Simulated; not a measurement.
All numbers below come from an electronic-structure code, DFT PBE, scalar-relativistic, plane waves, PAW. All cells share a 420 eV cutoff and Γ-centred k meshes spaced about 0.3 Å⁻¹ or finer (0.25 for metals, 2π included). No spin polarisation.

All energies are static (0 K, no zero-point motion).

Two forms of Cd₃Te₅ were relaxed alike.

A.

```xyz
8
Lattice="4.5170 0.0000 0.0000 0.0000 4.5170 0.0000 0.0000 0.0000 14.9898" Properties=species:S:1:pos:R:3 pbc="T T T"
Cd    2.2585    2.2585    3.4635
Cd    2.2585    2.2585   11.5264
Cd    0.0000    0.0000    0.0000
Te    2.2585    0.0000    5.2357
Te    0.0000    2.2585    1.7321
Te    0.0000    2.2585    9.7541
Te    2.2585    0.0000   13.2577
Te    0.0000    0.0000    7.4949
```

B.

```xyz
8
Lattice="6.7964 0.0000 0.0000 0.0000 6.7964 0.0000 0.0000 0.0000 6.7964" Properties=species:S:1:pos:R:3 pbc="T T T"
Cd    3.3982    0.0000    3.3982
Cd    3.3982    3.3982    0.0000
Cd    0.0000    3.3982    3.3982
Te    0.0000    0.0000    0.0000
Te    1.8144    4.9820    4.9820
Te    4.9820    4.9820    1.8144
Te    4.9820    1.8144    4.9820
Te    1.8144    1.8144    1.8144
```

Question: Which form is favoured at zero pressure, and by what margin per atom?

Answer: A is lower, by 16 meV/atom. A has Cd and Te ordered on diamond sites, space group P-4m2 (No. 115), 38.2 Å³/atom and no gap on its mesh; B has Cd and Te ordered on diamond sites, space group P-43m (No. 215), 39.2 Å³/atom and no gap. Counting Te atoms around Cd (those within 1.25 times the shortest such distance or 1.15 times the sum of covalent radii, 1.27 where that leaves under three), A and B both have Cd 4. Both come from trial cells of a structure search, whose lowest cell (Pm-3m, 29.8 Å³/atom) lies 60 meV/atom below the lower of the two.

The k mesh leaves some 4 meV/atom of noise in the energy of each metallic cell. Spin–orbit coupling, which can matter for Te, is left out. Cells relaxed within their symmetry can be saddle points. Some types were kept out of the candidates beforehand, so the set may lack a known form.

Timing: 3 of the runs behind this (PBE cell relaxation; inputs of 8 atoms) took 66 s to 4.4 min of wall time each, on 1 to 4 threads of Arm Neoverse V2. Launch command of the longest: `dft run input.yaml --threads 1 --pin off --max-ram 2560MiB --backend cpu --events-out ev --progress --plain --runs-dir out`. The hosts were shared with other jobs. The program was a development build.
